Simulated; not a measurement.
## Ga2O3 under compression: one row to predict

It was reached by relaxing an invented guess, and it needn't be the stable form of this composition.

These are results of DFT PBE, scalar-relativistic, plane waves, PAW, not measurements. Cutoff 420 eV, Γ-centred 10×8×8 mesh (5-atom cell), Gaussian smearing of 0.02 eV, no spin polarisation.

```
Ga O
1.0
     3.09327    0.00000    0.00000
     0.00000    1.98505    4.80207
     0.00000   -1.98505    4.80207
Ga O
2 3
Cartesian
  0.0000 0.0000 0.9699
  1.5466 0.0000 7.5081
  0.0000 0.0000 6.3506
  1.5466 0.0000 9.3533
  1.5466 0.0000 2.3264
```

The cell was set to several volumes, with shape and atoms relaxed at each where symmetry leaves them free. Pressure is positive in compression, and energies count from the lowest row.

```csv
row,V (Å³/atom),P (GPa),ΔE (meV/atom),gap on mesh (eV)
1,10.379,23.25,91.0,2.85
2,10.733,15.88,48.0,2.64
3,11.087,?,?,?
4,11.441,4.38,4.7,2.26
5,11.794,0.01,0.0,2.10
6,12.148,-3.59,4.1,1.96
7,12.502,-6.46,15.2,1.85
8,12.974,-9.24,38.6,1.75
```

Question: Find B = −V·ΔP/ΔV from rows 4 and 6 and from rows 1 and 2, and from the two its slope B′ and its value B0 at zero pressure.

Answer: Rows 4 and 6 give −(11.441 + 12.148)/2 × (-3.59 − (4.38))/(12.148 − 11.441) = 133.0 GPa at a mean pressure of 0.40 GPa. Rows 1 and 2 give −(10.379 + 10.733)/2 × (15.88 − (23.25))/(10.733 − 10.379) = 219.8 GPa at a mean pressure of 19.57 GPa. So B′ = (219.8 − 133.0)/(19.57 − (0.40)) = 4.53 and B0 = 133.0 − 4.53 × (0.40) = 131.2 GPa. A third-order Birch–Murnaghan fit to all the energies gives B0 = 129.5 GPa and B′ = 5.4.

Question: Estimate the pressure and energy of row 3.

Answer: From row 5, V0 = 11.794 × (1 + (0.01)/131.2) = 11.795 Å³/atom. Murnaghan's form P = (B0/B′)·[(V0/V)^B′ − 1] gives (131.2/4.53) × [(11.795/11.087)^4.53 − 1] = 9.37 GPa; the computed pressure is 9.64 GPa, so the estimate is off by -0.27 GPa. The work of compression from row 4, with the mean of the two pressures, gives ΔE = 4.7 + (9.37 + 4.38)/2 × (11.441 − 11.087)/160.2 × 1000 = 19.9 meV/atom (1 eV/Å³ = 160.2 GPa); the computed value is 20.0 meV/atom.

Question: Fit the gap against pressure through the other rows and estimate it at the computed pressure of row 3.

Answer: Over the 7 rows the mean pressure is 3.4614 GPa and the mean gap is 2.201 eV. The sums of products of deviations are S_xx = 868 and S_xy = 29.61, so the slope is 29.61/868 = 0.03411 (r = 1.00, rms misfit 0.02 eV). At 9.64 GPa the line gives 2.201 + (0.03411) × (9.64 − 3.4614) = 2.41 eV. The computed value is 2.44 eV, so the line is off by -0.03 eV, no more than the largest miss among the fitted rows (0.03 eV).

Kohn–Sham gaps at this level usually fall short of measured ones. All volumes keep the k mesh of the relaxed cell. A later test with randomly moved atoms came back to the same energy, though modes that don't fit the test's cell weren't probed.

Wall-clock times with 5 atoms in the input, where recorded: PBE cell relaxation, 35 s; PBE fixed-volume relaxation (7 runs), 47 to 89 s each. They ran on one thread of Intel Xeon 6975P-C (Granite Rapids). Launch command: `dft run input.yaml --threads 1 --pin off --max-ram 2560MiB --backend cpu --events-out ev --progress --plain --runs-dir out`. Each time covers all that its run computed. The hosts were shared with other jobs. The program was a development build.
